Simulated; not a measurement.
BeSe, relaxation

Input:

```yaml
crystal:
  lattice:
    - [0.0, 2.564134, 2.564134]
    - [2.564134, 0.0, 2.564134]
    - [2.564134, 2.564134, 0.0]
  atoms:
    - { symbol: Be, position: [0.0, 0.0, 0.0] }
    - { symbol: Se, position: [0.25, 0.25, 0.25] }
  symmetry: { tolerance: 0.0003 }
kpoints:
  mp_grid: { grid: [9, 9, 9], shift: [0, 0, 0] }
magnetization:
  spin_polarized: false
scf:
  occupations: { method: fermi_dirac }
  lower_state_search: "off"
hamiltonian:
  pseudopotentials: { kind: paw }
  xc: pbe
basis:
  ecutwfc: 420
  fft_grid_basis: typed
relax:
  max_steps: 60
  cell: { p_target: 0.0 }
  f_tol: 0.03
output:
  forces: true
  stress: true
  eigenvalues: true
  bader: true
  populations: true
  elf: true
  write_potential: true
  volumetric_format: npy
  dos:
    e_range: [-12, 8]
    de: 0.05
    projected: { site_lists: { Be: [Be], Se: [Se] } }
  write_density: true
checkpoint:
  read: saved_state
```

Launch command:

```bash
dft run input.yaml --threads 2 --pin off --max-ram 2560MiB --backend cpu --events-out ev --progress --plain --runs-dir out
```

Origin of the cell: a known structure type with other elements, at an estimated volume, so it need not be a known compound.

The smearing width isn't typed, so it takes its default of 0.1 eV.

The saved state is a converged single point of the same cell.

Steps («new basis» is an SCF on plane waves selected anew at the same cell):

| step | ΔF (meV/atom) | max force component (eV/Å) | P (GPa) | volume (Å³) | SCF iterations | step was |
| --- | --- | --- | --- | --- | --- | --- |
| 1 | 0.0 | 0.000 | 2.29 | 33.72 | 4 | accepted |
| 2 | -3.3 | 0.000 | 0.46 | 34.49 | 5 | accepted |
| 3 | -3.4 | 0.000 | 0.02 | 34.69 | 4 | accepted |
| 4 | -3.4 | 0.000 | 0.02 | 34.69 | 6 | new basis |

Before:

Space group F-43m (No. 216); the run's cell has a = 3.626 Å, b = 3.626 Å, c = 3.626 Å, α = 60.00°, β = 60.00°, γ = 60.00°. Shortest distances: Be–Se 2.22 Å.

After:

Space group F-43m (No. 216); the run's cell has a = 3.661 Å, b = 3.661 Å, c = 3.661 Å, α = 60.00°, β = 60.00°, γ = 60.00°. Shortest distances: Be–Se 2.24 Å.

```yaml
crystal:
  lattice:
    - [0.00000, 2.58866, 2.58866]
    - [2.58866, 0.00000, 2.58866]
    - [2.58866, 2.58866, 0.00000]
  atoms:
    - { symbol: Be, position: [0.00000, 0.00000, 0.00000] }
    - { symbol: Se, position: [0.25000, 0.25000, 0.25000] }
```

```yaml
Free_energy_lowered_by: 3.4 meV/atom
Volume_change: 2.90 %
Final_pressure: 0.02 GPa
Relaxation_steps_listed: 4
Formation_energy_elements_under_the_same_functional_gases_as_molecules_uncorrected: -0.797 eV/atom
Gap_on_the_mesh: 2.75 eV
```

Caveats: the relaxation held the start's symmetry, so the end may be a saddle point.

Time: 15 s of wall time on 2 CPU thread(s) of a shared host, from a saved density.
